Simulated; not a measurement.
Level of theory: DFT PBE, scalar-relativistic, plane waves, PAW. All cells share a 420 eV cutoff and Γ-centred k meshes spaced at most about 0.3 Å⁻¹ (about 0.25 or finer for metals, 2π included). No spin polarisation.

These are static total energies at zero pressure.

Compare these two cells of Sn3Te, each relaxed at this level.

A. Space group P4/mmm (No. 123), tetragonal, a = 3.827 Å, c = 7.709 Å. Sn on a site of symmetry 4mm has 4 Te at 3.31 Å, 4 Sn at 3.34 Å and 6 Sn at 3.80–3.91 Å; Sn on a site of symmetry 4/mmm is surrounded by 8 Sn at 3.34 Å, 4 Sn at 3.83 Å and 2 Te at 3.85 Å; Te has 8 Sn at 3.31 Å, 4 Te at 3.83 Å and 2 Sn at 3.85 Å.

B. Space group P4/mmm (No. 123), tetragonal, a = 5.412 Å, c = 3.895 Å. Sn on a site of symmetry mmm is surrounded by 4 Sn at 3.33 Å, 4 Te at 3.33 Å and 6 Sn at 3.83–3.90 Å; around Sn on a site of symmetry 4/mmm lie 8 Sn at 3.33 Å, 4 Te at 3.83 Å and 2 Sn at 3.90 Å; Te has 8 Sn at 3.33 Å, 4 Sn at 3.83 Å and 2 Te at 3.90 Å.

Task: Which arrangement of the elements on these sites is preferred, and by what margin?

Result: B is lower, by 25 meV/atom. The two share one framework of sites and differ in which element sits where. A has Sn and Te ordered on bcc sites, space group P4/mmm (No. 123), 28.2 Å³/atom and no gap on its mesh; B has Sn and Te ordered on bcc sites, space group P4/mmm (No. 123), 28.5 Å³/atom and no gap. Counting Sn atoms around Te (those within 1.25 times the shortest such distance or 1.15 times the sum of covalent radii, 1.27 where that leaves under three; a plus sign parts nearer from farther groups; the shortest distance is added where it exceeds 1.18 times the sum of covalent radii), A has Te 8+2 from 3.3 Å and B has Te 8+4 from 3.3 Å. Both come from invented guesses. The lowest form computed isn't among them: it has space group Im-3m (No. 229), 30.6 Å³/atom and lies 94 meV/atom below the best shown.

The k mesh leaves some 4 meV/atom of noise in the energy of each metallic cell. Spin–orbit coupling, which can matter for Te, is left out. Cells relaxed within their symmetry can be saddle points.
